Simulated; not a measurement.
Level of theory: DFT PBE, scalar-relativistic, plane waves, PAW. All cells share a 420 eV cutoff and Γ-centred k meshes spaced about 0.3 Å⁻¹ or finer (0.25 for metals, 2π included). No spin polarisation in the final relaxations.

All energies are static (0 K, no zero-point motion). All come from trial cells, and lower structures may exist.

**Question.** Which of these relaxed structures of TeO₅ is the lowest in energy?
A. Space group P4/mmm (No. 123), tetragonal, a = 4.136 Å, c = 3.996 Å. Te is surrounded by 6 O at 2.00–2.07 Å; O on a site of symmetry 4mm has 1 O at 1.19 Å; O on a site of symmetry mmm has 2 Te at 2.07 Å; O on a site of symmetry 4/mmm has 2 Te at 2.00 Å.
B. Space group R-3m (No. 166), trigonal, a = 5.731 Å, c = 7.193 Å. Te is surrounded by 6 O at 2.04 Å; O on a site of symmetry 3m is surrounded by 1 O at 1.18 Å; around O on a site of symmetry 2/m lie 2 Te at 2.04 Å.
C. Space group P-31m (No. 162), trigonal, a = 5.198 Å, c = 10.207 Å. Te is surrounded by 6 O at 1.97 Å and 3 Te at 3.00 Å; O on a site of symmetry 3 is surrounded by 1 O at 1.22 Å; O on a site of symmetry m has 2 Te at 1.97 Å.

**Answer.** C. It has space group P-31m (No. 162); the next, A, with space group P4/mmm (No. 123), lies 299 meV/atom higher. Counting O atoms around Te (those within 1.25 times the shortest such distance or 1.15 times the sum of covalent radii, 1.27 where that leaves under three), the lowest and the next both have Te 6. The lowest holds Te–Te nets (shortest 3.00 Å) and O–O pairs (shortest 1.22 Å, as in O₂); the next holds O–O pairs (shortest 1.19 Å, as in O₂).

Weakly bound directions are ill-defined at this level, which has no dispersion term (P-31m), and this can change margins and order among such cells. These runs have no spin–orbit coupling, which can matter for Te. The zero gap of P-31m may come from the functional, which often closes small gaps, or the cell may be a true semimetal. The P-31m cell has imaginary phonons, to 184i cm⁻¹ on its k mesh, which in a cell without a gap can be an artefact. Without a clear test, and held by symmetry: P4/mmm and R-3m. Some structure types and database cells were kept out of the candidates from the start, so a known form may be missing.

Time and hardware: 6 of the runs behind this (PBE cell relaxation; inputs of 6 to 12 atoms) needed 34 s to 2.7 min of wall time each (median 60 s), on one thread of AMD EPYC 7R43 (Zen 3). Launch command: `dft run input.yaml --threads 1 --pin off --max-ram 2560MiB --backend cpu --events-out ev --progress --plain --runs-dir out`. The hosts were shared, so the times are rough. The program was a development build.
